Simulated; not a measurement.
These are results of an electronic-structure code, DFT PBE, scalar-relativistic, plane waves, PAW, not measurements. All cells share a 420 eV cutoff and Γ-centred k meshes spaced at most about 0.3 Å⁻¹ (about 0.25 or finer for metals, 2π included). Collinear spin in cells that started with moments and kept them past the coarse steps, no spin elsewhere.

Temperature and zero-point effects are left out. All come from trial cells, and lower structures may exist.

Question: These unrelaxed guesses for VSn are each relaxed within their symmetry. Order them by the energy at which they end, lowest first.
A.

```
V Sn
1.0
     3.13320    0.00000    0.00000
    -1.56660    2.71343    0.00000
     0.00000    0.00000    5.14327
V Sn
1 1
Cartesian
  1.5666 0.9045 2.5716
  0.0000 1.8090 0.0000
```

B.

```
V Sn
1.0
     0.00000    2.86762    2.86762
     2.86762    0.00000    2.86762
     2.86762    2.86762    0.00000
V Sn
1 1
Direct
  0.00000 0.00000 0.00000
  0.50000 0.50000 0.50000
```

Answer: A (ends in P-6m2, 0 meV/atom), B (ends in Fm-3m, rock salt type, 0.31 eV/atom). Even the lowest end lies +0.23 eV/atom against the elements.

Another magnetic order may lie lower. Cells relaxed within their symmetry can be saddle points. Some structure types and database cells were kept out of the candidates from the start, so a known form may be missing.

Of two of the runs behind this (PBE cell relaxation; inputs of 2 atoms), the shorter needed 96 s of wall time and the longer 8.3 min, on one thread of Intel Xeon Platinum 8259CL (Skylake/Cascade Lake). Launch command: `dft run input.yaml --threads 1 --pin off --max-ram 2560MiB --backend cpu --events-out ev --progress --plain --runs-dir out`. The hosts were shared, and the program was a development build.
